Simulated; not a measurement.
Tubes are rolled from the relaxed GaN monolayer (P-6m2, bond 1.85 Å, gap on the mesh 2.15 eV), with Ga inside where it is buckled; atoms and period are relaxed, and energies count from the flat sheet.

Theory: DFT PBE, scalar-relativistic, plane waves, PAW.

Cutoff 420 eV, Gaussian smearing of 0.05 eV, energies at zero smearing, symmetry of each start kept, no spin polarisation.

| start | atoms | k mesh | excess energy (meV/atom) | period (Å) | mean diameter (Å) | gap on the mesh (eV) | highest filled level or Fermi level under vacuum (eV) |
| --- | --- | --- | --- | --- | --- | --- | --- |
| (6,0) | 24 | 1×1×9 | 109.7 | 5.496 | 6.32 | 1.85 | 5.62 |
| (5,5) | 20 | 1×1×14 | 50.4 | 3.215 | 8.92 | 1.97 | 5.55 |

The gap is read on a mesh, which can miss the band edges, so it can be too wide.

Timing: 3 timed runs behind this (PBE cell relaxation; inputs of 2 to 24 atoms) took 2.6 s to 3.5 min of wall time each, on 4 threads of Arm Neoverse V1 or Intel Xeon 6975P-C (Granite Rapids). The hosts were shared, and the program was a development build.
